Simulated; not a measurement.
## Zn(0001) with 2 layers of random Zn-Cu, 2x2: scattering by chemical disorder

How strongly does chemical disorder scatter in Zn(0001) with 2 layers of random Zn-Cu, 2x2?

Program: an electronic-structure code. Level of theory: plane-wave DFT, PBE, PAW files; ballistic transport by layer matching (Landauer), zero bias; PAW set soft_1. Results are calculated unless marked as measured.

### Step 1. The structure

The cell holds 48 atoms: 47 Zn and 1 Cu. Cell: a = 5.330 Å, b = 5.330 Å, c = 29.680 Å, α = 90.0°, β = 90.0°, γ = 120.0°. It derives from Zn. Regions: lead, 40 atoms (40 Zn); scattering region, 8 atoms (7 Zn and 1 Cu). The structure is stacked along c, and the current runs across the ab planes.

### Step 2. With 2 alloy layers

In 2 layers a share of 0.125 of the sites is given to Cu at random. The layers about the cell's end stay perfect and serve as the lead. Energies from -0.05 to 0.05 eV in steps of 0.05 eV are too few for the program's thermal sum, so it prints no conductance; for a metal the transmission near the Fermi level serves, at a fraction of the cost.

Contents of input.yaml:

```yaml
crystal:
  lattice:
    - [5.3296, 0.0, 0.0]
    - [-2.6648, 4.615568992, 0.0]
    - [0.0, 0.0, 29.6802]
  atoms:
    - { symbol: Zn, position: [0.1666666667, 0.3333333333, 0.0416666667] }
    - { symbol: Zn, position: [0.1666666667, 0.8333333333, 0.0416666667] }
    - { symbol: Zn, position: [0.6666666667, 0.3333333333, 0.0416666667] }
    - { symbol: Zn, position: [0.6666666667, 0.8333333333, 0.0416666667] }
    - { symbol: Zn, position: [0.3333333333, 0.1666666667, 0.125] }
    - { symbol: Zn, position: [0.3333333333, 0.6666666667, 0.125] }
    - { symbol: Zn, position: [0.8333333333, 0.1666666667, 0.125] }
    - { symbol: Zn, position: [0.8333333333, 0.6666666667, 0.125] }
    - { symbol: Zn, position: [0.1666666667, 0.3333333333, 0.2083333333] }
    - { symbol: Zn, position: [0.1666666667, 0.8333333333, 0.2083333333] }
    - { symbol: Zn, position: [0.6666666667, 0.3333333333, 0.2083333333] }
    - { symbol: Zn, position: [0.6666666667, 0.8333333333, 0.2083333333] }
    - { symbol: Zn, position: [0.3333333333, 0.1666666667, 0.2916666667] }
    - { symbol: Zn, position: [0.3333333333, 0.6666666667, 0.2916666667] }
    - { symbol: Zn, position: [0.8333333333, 0.1666666667, 0.2916666667] }
    - { symbol: Zn, position: [0.8333333333, 0.6666666667, 0.2916666667] }
    - { symbol: Zn, position: [0.1666666667, 0.3333333333, 0.375] }
    - { symbol: Zn, position: [0.1666666667, 0.8333333333, 0.375] }
    - { symbol: Zn, position: [0.6666666667, 0.3333333333, 0.375] }
    - { symbol: Zn, position: [0.6666666667, 0.8333333333, 0.375] }
    - { symbol: Zn, position: [0.3333333333, 0.1666666667, 0.4583333333] }
    - { symbol: Zn, position: [0.3333333333, 0.6666666667, 0.4583333333] }
    - { symbol: Zn, position: [0.8333333333, 0.1666666667, 0.4583333333] }
    - { symbol: Zn, position: [0.8333333333, 0.6666666667, 0.4583333333] }
    - { symbol: Zn, position: [0.1666666667, 0.3333333333, 0.5416666667] }
    - { symbol: Zn, position: [0.1666666667, 0.8333333333, 0.5416666667] }
    - { symbol: Cu, position: [0.6666666667, 0.3333333333, 0.5416666667] }
    - { symbol: Zn, position: [0.6666666667, 0.8333333333, 0.5416666667] }
    - { symbol: Zn, position: [0.3333333333, 0.1666666667, 0.625] }
    - { symbol: Zn, position: [0.3333333333, 0.6666666667, 0.625] }
    - { symbol: Zn, position: [0.8333333333, 0.1666666667, 0.625] }
    - { symbol: Zn, position: [0.8333333333, 0.6666666667, 0.625] }
    - { symbol: Zn, position: [0.1666666667, 0.3333333333, 0.7083333333] }
    - { symbol: Zn, position: [0.1666666667, 0.8333333333, 0.7083333333] }
    - { symbol: Zn, position: [0.6666666667, 0.3333333333, 0.7083333333] }
    - { symbol: Zn, position: [0.6666666667, 0.8333333333, 0.7083333333] }
    - { symbol: Zn, position: [0.3333333333, 0.1666666667, 0.7916666667] }
    - { symbol: Zn, position: [0.3333333333, 0.6666666667, 0.7916666667] }
    - { symbol: Zn, position: [0.8333333333, 0.1666666667, 0.7916666667] }
    - { symbol: Zn, position: [0.8333333333, 0.6666666667, 0.7916666667] }
    - { symbol: Zn, position: [0.1666666667, 0.3333333333, 0.875] }
    - { symbol: Zn, position: [0.1666666667, 0.8333333333, 0.875] }
    - { symbol: Zn, position: [0.6666666667, 0.3333333333, 0.875] }
    - { symbol: Zn, position: [0.6666666667, 0.8333333333, 0.875] }
    - { symbol: Zn, position: [0.3333333333, 0.1666666667, 0.9583333333] }
    - { symbol: Zn, position: [0.3333333333, 0.6666666667, 0.9583333333] }
    - { symbol: Zn, position: [0.8333333333, 0.1666666667, 0.9583333333] }
    - { symbol: Zn, position: [0.8333333333, 0.6666666667, 0.9583333333] }
kpoints:
  mp_grid: { grid: [5, 5, 1] }
hamiltonian:
  xc: pbe
  pseudopotentials: { kind: paw, paw: { folder: soft_1 } }
scf:
  occupations: { method: fermi_dirac, width: 0.1 }
output:
  transmission:
    leads: [[0, 8]]
    kmesh: [10, 10]
    e_range: [-0.05, 0.05]
    de: 0.05
  write_potential: true
  write_density: true
  volumetric_format: npy
```

Command:

```
dft run input.yaml --threads 8 --pin off --max-ram 15360MiB --backend cpu --events-out ev --progress --plain --runs-dir out
```

Numbers of over 12 decimals in the logs are rounded to 6 here.

The log of the run:

```text
Engine: dft, aarch64-unknown-linux-gnu
Pseudopotentials: kind: paw
Pseudopotential: Zn, paw, valence charge 12, recommended cutoff 420 eV (normal), soft_1/Zn.paw
Pseudopotential: Cu, paw, valence charge 19, recommended cutoff 420 eV (normal), soft_1/Cu.paw
Functional definition: PBE
  parameter kappa = 0.804
  parameter beta = 0.066725
  exchange = pbe_x(kappa = kappa, mu = beta*pi^2/3)
  correlation = pbe_c(beta = beta)
Crystal: 48 atoms, lattice volume = 730.107 Å³
Basis set: ecut = 420 eV, 14229 PW (Γ)
Bands: 350, of which v1, the nominal top of the filled ones, is band 292 counted from 1 (291 counted from 0)
Symmetry: 12 space group operations
Space group: P-6m2 (ITA 187), of the structure as read, at distance tolerance 9.0e-5 Å
k-points: 5 of 25 (time reversal used)
Non-local potential: Zn, projectors of the file, l = 0: 2, l = 1: 2, l = 2: 3, l = 3: 1
Non-local potential: Cu, projectors of the file, l = 0: 3, l = 1: 2, l = 2: 3, l = 3: 1
PAW form: soft (Blöchl's): semilocal exchange-correlation on the pseudo side does not see the compensation charge
PAW one-centre angular grid: Zn, 590 points (default); XC on 64 Gauss nodes
PAW one-centre angular grid: Cu, 590 points (default); XC on 64 Gauss nodes
Initial density: superposition of atomic densities (chi_scale 0.1, normalization cell, long waves 31 % of neutral atoms (reshape's long-wave potential 1.31 eV rms, cloud 2.54 Å wide))
Initial wavefunctions: pseudopotential atomic-orbital guess
Functional: x = pbe(κ = 0.804, μ = 0.219515), c = pbe(β = 0.066725)
SCF iter   1: F=—  HF=-162649.219722 eV  |F-HF|=—  |Δ(HF+E_count)|=         —  Δρ=3.62e-1  dr2=2.62e3  ethr=3.10e-3  ⟨swp⟩=6.2  Hψ=7760  notcnv=0  defer=58
preconditioner: auto → Kerker (q_TF=auto, 2.628 Å⁻¹)  [metal: Δε(μ)=0.198 eV  Ē_g=9.996 eV  σ=0.100 eV  W_gap=0.45  n_scr=216 (ndim 8)  ℏωp=33.0 eV  f_vac=0.000  D(μ)=13.00/eV (n_scr^D=82)]
SCF iter   2: F=—  HF=-162629.470250 eV  |F-HF|=—  |Δ(HF+E_count)|=    1.97e1  Δρ=7.72e-2  dr2=1.29e2  ethr=3.10e-3  ⟨swp⟩=4.0  Hψ=6485  notcnv=0  defer=114
SCF iter   3: F=—  HF=-162626.332835 eV  |F-HF|=—  |Δ(HF+E_count)|=    3.14e0  Δρ=1.76e-1  dr2=5.11e2  ethr=3.10e-3  ⟨swp⟩=4.0  Hψ=5402  notcnv=0  defer=140  recentre
SCF iter   4: F=—  HF=-162621.941750 eV  |F-HF|=—  |Δ(HF+E_count)|=    4.39e0  Δρ=4.60e-2  dr2=5.29e1  ethr=3.10e-3  ⟨swp⟩=3.8  Hψ=3984  notcnv=0  defer=115
SCF iter   5: F=—  HF=-162620.712760 eV  |F-HF|=—  |Δ(HF+E_count)|=    1.23e0  Δρ=1.75e-2  dr2=7.40e0  ethr=3.10e-3  ⟨swp⟩=3.2  Hψ=3672  notcnv=0  defer=137
SCF iter   6: F=—  HF=-162620.151635 eV  |F-HF|=—  |Δ(HF+E_count)|=   5.61e-1  Δρ=1.03e-2  dr2=2.20e0  ethr=1.27e-3  ⟨swp⟩=2.2  Hψ=3629  notcnv=0  defer=128
SCF iter   7: F=—  HF=-162620.291008 eV  |F-HF|=—  |Δ(HF+E_count)|=   1.39e-1  Δρ=7.17e-3  dr2=1.24e0  ethr=3.77e-4  ⟨swp⟩=2.0  Hψ=1978  notcnv=0  defer=128
SCF iter   8: F=—  HF=-162620.243325 eV  |F-HF|=—  |Δ(HF+E_count)|=   4.77e-2  Δρ=3.06e-3  dr2=6.80e-1  ethr=2.13e-4  ⟨swp⟩=1.0  Hψ=1950  notcnv=0  defer=128
SCF iter   9: F=—  HF=-162620.237014 eV  |F-HF|=—  |Δ(HF+E_count)|=   6.31e-3  Δρ=2.10e-3  dr2=2.28e-1  ethr=1.17e-4  ⟨swp⟩=1.0  Hψ=1687  notcnv=0  defer=128
SCF iter  10: F=—  HF=-162620.231447 eV  |F-HF|=—  |Δ(HF+E_count)|=   5.57e-3  Δρ=1.70e-3  dr2=4.68e-2  ethr=3.92e-5  ⟨swp⟩=2.0  Hψ=1646  notcnv=0  defer=128
SCF iter  11: F=—  HF=-162620.231201 eV  |F-HF|=—  |Δ(HF+E_count)|=   2.46e-4  Δρ=1.30e-3  dr2=1.81e-2  ethr=8.03e-6  ⟨swp⟩=1.0  Hψ=1878  notcnv=0  defer=128
SCF iter  12: F=—  HF=-162620.229670 eV  |F-HF|=—  |Δ(HF+E_count)|=   1.53e-3  Δρ=3.16e-4  dr2=8.14e-4  ethr=3.11e-6  ⟨swp⟩=2.0  Hψ=2112  notcnv=0  defer=128
SCF iter  13: F=—  HF=-162620.229720 eV  |F-HF|=—  |Δ(HF+E_count)|=   4.98e-5  Δρ=1.11e-4  dr2=1.22e-4  ethr=1.40e-7  ⟨swp⟩=2.2  Hψ=3129  notcnv=0  defer=126
SCF iter  14: F=—  HF=-162620.229728 eV  |F-HF|=—  |Δ(HF+E_count)|=   8.04e-6  Δρ=7.47e-5  dr2=3.78e-5  ethr=2.10e-8  ⟨swp⟩=2.0  Hψ=3024  notcnv=0  defer=126
SCF iter  15: F=—  HF=-162620.229843 eV  |F-HF|=—  |Δ(HF+E_count)|=   1.15e-4  Δρ=1.26e-5  dr2=3.27e-6  ethr=6.48e-9  ⟨swp⟩=2.0  Hψ=3015  notcnv=0  defer=126
SCF iter  16: F=—  HF=-162620.229843 eV  |F-HF|=—  |Δ(HF+E_count)|=   3.59e-7  Δρ=8.43e-6  dr2=1.66e-6  ethr=5.62e-10  ⟨swp⟩=2.0  Hψ=3082  notcnv=0  defer=126
SCF iter  17: F=—  HF=-162620.229843 eV  |F-HF|=—  |Δ(HF+E_count)|=   1.26e-7  Δρ=4.26e-6  dr2=3.70e-7  ethr=2.85e-10  ⟨swp⟩=2.0  Hψ=3086  notcnv=0  defer=126
SCF iter  18: F=-162620.229843 eV  HF=-162620.229843 eV  |F-HF|=6.15e-8  |Δ(HF+E_count)|=   5.82e-8  Δρ=2.27e-6  dr2=7.63e-8  ethr=1.72e-11  ⟨swp⟩=12.8  Hψ=8459  notcnv=0
SCF 1 converged in 18 iterations: F = -162620.229843 eV  dr2 = 7.63e-8
  greatest PAW one-centre occupation: 1.000 electrons in one spin orbital (limit 2), on the Cu atom at site 26 (counted from 0), in its partial waves of l = 0
transmission: 64 of 616 steps passed
transmission: 124 of 616 steps passed
[...]
transmission: 616 of 616 steps passed
SCF converged after 18 iterations
Free energy (F): -162620.229843 eV
Harris-Foulkes:  -162620.229843 eV  (|F-HF|=6.15e-8)
Internal energy: -162619.867298 eV  (E = F + TS)
E sigma→0 (E₀):  -162620.048571 eV
Entropy (-TS):   -0.362545 eV (-7.553 meV/atom)
Fermi energy:    10.951145 eV
--- Per-component energies (eV) ---
  E_band       = 1805.731286
  E_kinetic    = 7174.672253
  E_local      = -88788.096310  (includes V_loc(G=0)·N_el)
  E_nonlocal   = 39291.122474
  E_hartree    = 33482.505563
  E_xc         = -3761.664796
  E_vxc        = -2496.432897  (∫ρ·V_xc dr)
  E_paw        = -90920.719898  (= ΣΔE_a)
  E_vpaw       = -20340.550054  (= ΣTr[D̂ρ^β])
  E_aug_tail   = -0.011858  (compensation charges beyond the density's cutoff)
  E_ewald      = -59097.674727
  E_smearing   = -0.362545  (= −TS)
  E_closure    = -0.000000  (closes the sum)
  Σ components = -162620.229843   (vs F -162620.229843, Δ=0.00e0)
--- Band table (eV; the first three rows and the last of 5) ---
  k-point 0: bands = [... 288 lower, 9.2057, 9.2509, 9.5475, 9.6225, 9.6225, 10.0559, 10.1548, 11.1373, ... 54 higher]
  k-point 1: bands = [... 288 lower, 10.2469, 10.2497, 10.3491, 10.3921, 10.5127, 10.5534, 11.1330, 11.5811, ... 54 higher]
  k-point 2: bands = [... 288 lower, 11.0211, 11.0428, 11.0815, 11.1006, 11.2210, 11.2468, 12.1840, 12.1867, ... 54 higher]
  k-point 4: bands = [... 288 lower, 10.8149, 11.7102, 11.7389, 11.7725, 11.9506, 12.0311, 12.0454, 12.0691, ... 54 higher]
--- Transmission ---
  basis      : 211 plane waves across, 44 finite elements along
  points     : 14, standing for a mesh of 10 x 10
  energies   : 3 from -0.050000 to 0.050000 eV about the Fermi level, 0.050000 eV apart; the leads are filled to 0.000000 eV, and channels, transmission and decay are at 0.000000 eV
  crystal 0  : Zn8, at the sites [0, 8], period 4.9467 Å, over 27.21 Å; its Hamiltonian steps by up to 37.9 meV: too much for a lead, lay more layers or, if its atoms are ordered, name the step of that order
    offset         : up to 0.0000 Å between an atom of the period and one for which it stands
    channels       : 3.010000e0 a spin
    conductance    : none, the energies end too early or step too widely for 300 K: set another output.transmission.e_range or a lower de, or, where they end at an eighth of basis.ecutwfc, a higher one
  junction   : crystal 0 to crystal 0, 1.78 to 26.51 Å
    transmission   : 2.493703e0 a spin
    conductance    : none, the energies end too early or step too widely for 300 K: set another output.transmission.e_range or a lower de, or, where they end at an eighth of basis.ecutwfc, a higher one
```

The job ended after 96 s (8 threads of Arm Neoverse V2, shared host; peak memory 5.6 GiB; 11 min of CPU time).

In the SCF lines HF is the Harris–Foulkes energy and dr2 the Hartree energy of the density residual, in eV; the loop may stop once dr2 is under the threshold and the program's other checks hold. Hψ counts applications of the Hamiltonian.

Numbers from this step:

```yaml
free_energy: -162620.2298 eV
energy_at_zero_smearing: -162620.0486 eV
fermi_energy: 10.95 eV
cell_area: 24.60 Å²
transmission_per_spin_nearest_the_fermi_level: 2.494
open_channels_per_spin_nearest_the_fermi_level: 3.01
step_of_the_lead_s_potential: 37.9 meV
```

Per spin. Table of transmission, zone mean by energy, zero at the Fermi level:

| energy (eV) | transmission, zone mean |
| --- | --- |
| -0.0500 | 2.43 |
| 0.0000 | 2.49 |
| 0.0500 | 2.39 |

Per spin. Table of open channels, zone mean, lead by energy, zero at the Fermi level:

| energy (eV) | open channels, zone mean, lead |
| --- | --- |
| -0.0500 | 2.77 |
| 0.0000 | 3.01 |
| 0.0500 | 2.71 |

Transmission over k1 and k2. At 0.0000 eV from the Fermi level.

Ten even steps from '0' (0.98) to '9' (3.94):
```
9960699676
5662266577
5021012056
9620000269
9961000169
9962000026
5650210120
5775662266
9676996069
9955999559
```
Columns: k1 (b1) from -0.5 to 0.4; rows upwards: k2 (b2) from -0.5 to 0.4.

Open channels over k1 and k2. At 0.0000 eV from the Fermi level.

Ten even steps from '_' (1.00) to '@' (5.00):
```
######__######++@@++
####++::::++####@@@@
##__::::__::::__##++
####::________::####
####++::______::++##
######::________::##
##++##__::::__::::__
##@@@@####++::::++##
##++@@++######__####
####################
```
Columns: k1 (b1) from -0.5 to 0.4; rows upwards: k2 (b2) from -0.5 to 0.4.

Over the solved energies the transmission per spin lies between 2.39 and 2.49, out of 2.83 channels of the lead on average (up to 3.01). The log calls the step of a lead's potential too much.

[end of part 1 of 2]

[Logs are printed without paths, hosts, clocks, repeated set-up lines and the standing remarks that a program may print on its own settings, such as how far it seeks lower states.]

[Hosts, paths, dates, database ids (printed as entryN), source tags and the programs' standing remarks are cut or masked in the printed files.]
